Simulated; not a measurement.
## Relaxing YbF$_{2}$ in the fluorite type

First guess:

```
CELL_PARAMETERS angstrom
0.00000 2.65592 2.65592
2.65592 0.00000 2.65592
2.65592 2.65592 0.00000
ATOMIC_POSITIONS crystal
Yb 0.00000 0.00000 0.00000
F 0.25000 0.25000 0.25000
F 0.75000 0.75000 0.75000
```

Computed with DFT, PBE, PAW with the program's default frozen-core files, scalar-relativistic.

Cell and atoms relax within the symmetry of the start on a 13×13×13 k mesh with 0.08 eV Fermi–Dirac smearing.

The start is built from a prototype, known or not as a phase of this compound; the cutoff is 420 eV.

Where the f shell is localised, expect the real compound to differ from this run without U.

Spin–orbit coupling is left out, though it moves levels of the heavy atoms by tenths of an eV or more.

(1) What is the pressure of the first guess?

(2) What does it relax to?

(3) How much energy does the relaxation release?

Answers

(1) 21.1 GPa.

(2) a = 5.649 Å, b = 5.649 Å, c = 5.649 Å, α = 90.00°, β = 90.00°, γ = 90.00° (conventional cell), 15.02 Å³ per atom:
```cif
data_structure
_symmetry_space_group_name_H-M 'Fm-3m'
_symmetry_Int_Tables_number 225
_cell_length_a 5.6488
_cell_length_b 5.6488
_cell_length_c 5.6488
_cell_angle_alpha 90.000
_cell_angle_beta 90.000
_cell_angle_gamma 90.000
_cell_volume 180.25
loop_
_atom_site_label
_atom_site_type_symbol
_atom_site_symmetry_multiplicity
_atom_site_Wyckoff_symbol
_atom_site_fract_x
_atom_site_fract_y
_atom_site_fract_z
_atom_site_occupancy
Yb1 Yb 4 a 0.00000 0.00000 0.00000 1
F1 F 8 c 0.25000 0.75000 0.75000 1
```

(3) 141 meV/atom.

Timing: the run behind this (3 atoms in its input) took 45 s of wall time on one thread (processor not recorded). The program was a development build.
